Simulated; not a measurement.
# Two states of AlCu2W

```yaml
crystal:
  lattice:
    - [4.18912, 0.00000, 0.00000]
    - [-2.07934, -3.61464, 0.00000]
    - [0.00000, 0.00000, 12.99021]
  atoms:
    - { symbol: Al, position: [0.73090, 0.28611, 0.23496] }
    - { symbol: W, position: [0.35422, 0.60408, 0.09802] }
    - { symbol: Cu, position: [0.68548, 0.28422, 0.03913] }
    - { symbol: Cu, position: [0.00373, 0.92798, 0.16720] }
```

Single point with r2SCAN. Cutoff 500 eV, PAW datasets, 5×5×1 (shifted by 0.5, 0.5, 0 steps) k mesh, fermi-dirac filling (width 0.1 eV).

State A: W2 up (collinear spin). State B: no moments (no spin polarisation).

Question: Which state is lower, and how do they differ?

Answer: State A is lower by 13.9 meV an atom at zero smearing; in free energy at this smearing B lies +7.9 meV an atom from A.

| state | free energy (meV/atom) | largest moment in a small sphere (μB) | net moment (μB/cell) | gap on mesh (eV) | pressure (GPa) | largest force (eV/Å) |
| --- | --- | --- | --- | --- | --- | --- |
| A | 0.0 | 0.49 | 0.91 | metal | -3.2 | 1.54 |
| B | 7.9 | 0.00 | 0.00 | metal | -3.5 | 1.74 |

Origin: a slab in vacuum, so it need not be a known compound. Caveats: the exchange-correlation potential is rough where the density is thin; the k mesh is coarse if the cell is a metal; atoms or cell far from equilibrium; stress is the mean over slab and vacuum.

Timing: of two timed runs behind this (inputs of 4 atoms), the shorter took 62 s of wall time and the longer 2 min, on one thread (processor not recorded). The program was a development build.
